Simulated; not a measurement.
All cells: G0W0@PBE, full frequency by contour deformation, all-electron datasets in plane waves (scalar-relativistic, Gaussian nuclei); response cutoff 200 eV, empty bands to 200 eV, primitive cells on a 4×4×4 mesh, no spin-orbit coupling. Band edges are those of the mesh. The mesh is coarse, the sums aren't at the basis limit and many cells are compressed or hypothetical, so the values aren't those of the ambient crystals.

Q: Order these cells by the electronic dielectric constant on this mesh, smallest first.
A. MgO (Fm-3m), 2 atoms, 8.4 Å³ an atom
B. TlCl (Pm-3m), 2 atoms, 27.4 Å³ an atom
C. CaSe (Fm-3m), 2 atoms, 23.3 Å³ an atom

A: A (3.1), B (5.8), C (6.4).

Model cells at fixed atoms, which needn't be the relaxed known crystals. Coarse meshes can put the dielectric constant off by a tenth and more.
